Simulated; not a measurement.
These are results of DFT PBE, scalar-relativistic, plane waves, PAW, not measurements. The screen uses 420 eV, coarse Γ-centred meshes (up to 0.6 Å⁻¹ on the start cell), Gaussian smearing of 0.2 eV, tolerances of 0.08 eV/Å and 0.8 GPa and 16 steps at most, with the symmetry of each start kept. No spin polarisation. Energies are free energies per atom, good to some tens of meV/atom, end volumes are rough, and groups of ends are read at 0.1 Å.

Two unrelaxed guesses for Rb2PdC2:

Cell 1.

```
Rb Pd C
1.0
     2.48802    1.43646    5.84007
    -2.48802    1.43646    5.84007
     0.00000   -2.87292    5.84007
Rb Pd C
2 1 2
Direct
  0.16778 0.16778 0.16778
  0.94671 0.94671 0.94671
  0.79065 0.79065 0.79065
  0.57020 0.57020 0.57020
  0.48021 0.48021 0.48021
```

Cell 2.

```
Rb Pd C
1.0
     3.14501   -3.17093    0.00000
     3.14501    3.17093    0.00000
     0.00000    0.00000   12.43932
Rb Pd C
4 2 4
Direct
  0.50000 0.50000 0.00000
  0.50000 0.50000 0.50000
  0.14576 0.85424 0.25000
  0.85424 0.14576 0.75000
  0.00000 0.00000 0.00000
  0.00000 0.00000 0.50000
  0.75422 0.24578 0.34518
  0.24578 0.75422 0.84518
  0.75422 0.24578 0.15482
  0.24578 0.75422 0.65482
```

Question: Which is lower as given, and which after relaxing?

Answer: As given, cell 1 is lower by 0.83 eV/atom. Relaxed, cell 2 is lower by 0.42 eV/atom, so the order turns round. Cell 1 goes from R3m at 25.0 Å³/atom to R3m at 23.8 Å³/atom and gains 0.66 eV/atom. Cell 2 goes from Cmcm at 24.8 Å³/atom to Cmcm at 28.2 Å³/atom and gains 1.91 eV/atom. The closest pair in cell 1 goes from C–C at 1.58 Å to C–C at 1.29 Å. The closest pair in cell 2 goes from C–C at 2.37 Å to C–C at 1.27 Å. At the end: counting C atoms around Pd and Rb (those within 1.25 times the shortest such distance or 1.15 times the sum of covalent radii, 1.27 where that leaves under three; a plus sign parts nearer from farther groups; the shortest distance is added where it exceeds 1.18 times the sum of covalent radii; a slash parts the counts of unlike sites), cell 1 has Rb 3, Pd 6 from 2.7 Å and cell 2 has Rb 2+4/4+6 from 3.7 Å, Pd 2. Cell 1 and cell 2 both hold C–C pairs. The lowest end among all the guesses of this search lies 0.18 eV/atom under the better of the two.

Of two of the runs behind this (PBE cell relaxation; inputs of 5 to 10 atoms), the shorter took 25 s of wall time and the longer 60 s, on one thread of AMD EPYC 9R45 (Zen 5). Launch command: `dft run input.yaml --threads 1 --pin off --max-ram 2560MiB --backend cpu --events-out ev --progress --plain --runs-dir out`. The hosts were shared, so the times are rough. The program was a development build.
